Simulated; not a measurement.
The elements of this relaxed trial crystal are hidden behind letters.

```
lattice vectors (Å)
   3.6800    0.0000    0.0000
   0.0000    3.6800    0.0000
   0.0000    0.0000    5.4596
fractional positions
X 0.0000 0.0000 0.0000
Z 0.5000 0.5000 0.5000
Q 0.5000 0.0000 0.7117
Q 0.0000 0.5000 0.2883
```

Computed with an electronic-structure code, DFT PBE, scalar-relativistic, plane waves, PAW. Plane waves to 420 eV, an 8×8×6 mesh through Γ for the 4-atom cell and 0.02 eV Gaussian smearing; no spin polarisation.

- Space group: P-4m2 (No. 115)
- Conventional cell: a = 3.680 Å, c = 5.460 Å
- Volume per atom: 18.48 Å³
- Density: 4.21 g/cm³
- Formation energy: −0.038 eV/atom
- Gap on the 8×8×6 mesh of the 4-atom cell: 0.62 eV

Energies are uncorrected and count from the elements' standard states at the same level.

Task: X is a p-block element of period 3, Z is a p-block element of period 2 and Q is a p-block element of period 4. Which elements are they?

Result: X = Al, Z = B, Q = As, so the formula is AlBAs2. Density times volume gives a mean mass of 4.21 × 18.48/1.6605 = 46.9 u per atom, and this set has 46.9 u. Around Al lie 4 As at 2.42 Å; B is surrounded by 4 As at 2.17 Å; around As lie 2 B at 2.17 Å and 2 Al at 2.42 Å. Other sets within the hints have nearly the same mass, so mass alone doesn't settle it; this one was computed.

Kohn–Sham gaps at this level usually fall short of measured ones. Symmetry constrained the relaxation, so the result can be a saddle point.

Wall time of the runs with 4 atoms in the input, where recorded: PBE single point, 4.1 s; PBE cell relaxation (2 runs), 26 to 28 s each. They ran on one thread of Intel Xeon Platinum 8259CL (Skylake/Cascade Lake). Launch command: `dft run input.yaml --threads 1 --pin off --max-ram 2560MiB --backend cpu --events-out ev --progress --plain --runs-dir out`. Each time covers all that its run computed. The hosts were shared, so the times are rough. The program was a development build.
